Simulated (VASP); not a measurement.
The system is HfSiO4.

```
Hf Si O
1.0
     3.08011    0.00000    0.00000
    -1.54005    2.66745    0.00000
     0.00000    0.00000    7.78565
Hf Si O
1 1 4
Direct
  0.00000 0.00000 0.00000
  0.33333 0.66667 0.50000
  0.33333 0.66667 0.20459
  0.00000 0.00000 0.29620
  0.00000 0.00000 0.70380
  0.33333 0.66667 0.79541
```

The cell was built by a generator and needn't be a form met in nature.

- Program: VASP 6.6.1
- Task: relaxation of cell and atoms
- Functional: PBE
- Potentials or basis: VASP PAW PBE potentials, release 64 (Hf_pv, Si, O)
- Cutoff: 520 eV
- k mesh: 5 × 5 × 2
- Occupations: gaussian, width 0.15 eV
- Spin: no spin polarisation

At the start: pressure 10.5 GPa; volume 10.66 Å³/atom.

Where does the relaxation end?

Over 21 steps the energy falls by 1968.7 meV/atom and the volume is 11.49 Å³/atom (+7.7 %); space group P-6m2 (No. 187, to 0.05 Å).

Step by step:
```csv
step,energy change (eV),largest force (eV/Å),pressure (GPa),volume (Å³)
1,0.0000,7.4181,10.46,63.97
2,-8.2691,2.8685,-18.93,69.66
3,-8.3475,2.0809,-18.22,70.02
4,-8.0241,5.9020,24.26,58.30
5,-8.9237,1.7566,-4.11,64.19
6,-9.6756,0.5256,8.61,58.77
7,-9.7038,0.9222,12.08,57.67
8,-10.4487,2.4977,3.35,60.34
9,-10.5060,4.7956,-8.38,65.51
10,-10.9211,3.3592,-2.40,62.56
11,-11.5005,1.8029,2.34,63.47
12,-11.6595,0.6957,6.96,63.97
13,-11.6696,0.3081,9.05,64.13
14,-11.8035,0.3211,0.92,68.01
15,-11.8086,0.3259,-1.04,69.06
16,-11.8086,0.3150,-1.03,68.96
17,-11.8073,0.3119,0.00,68.48
18,-11.8086,0.3219,-0.71,68.86
19,-11.8112,0.1270,0.72,68.81
20,-11.8117,0.0896,0.25,68.82
21,-11.8121,0.0463,0.33,68.92
```

Final structure:
```
Hf Si O
1.0
     2.91358    0.00000    0.00000
    -1.45679    2.52323    0.00000
     0.00000    0.00000    9.37538
Hf Si O
1 1 4
Direct
  0.00000 0.00000 0.00000
  0.33333 0.66667 0.50000
  0.33333 0.66667 0.12717
  0.00000 0.00000 0.38238
  0.00000 0.00000 0.61762
  0.33333 0.66667 0.87283
```

Caveat: the k mesh is coarse (spacing up to 0.47 Å⁻¹), so the values aren't converged.

The PBE cell relaxation behind this (6 atoms in its input) took 99 s of wall time on 2 MPI ranks of Intel Xeon Platinum 8488C (Sapphire Rapids). Launch command: `mpirun -np 2 vasp_std > vasp.out`. The host was shared, so the time is rough.
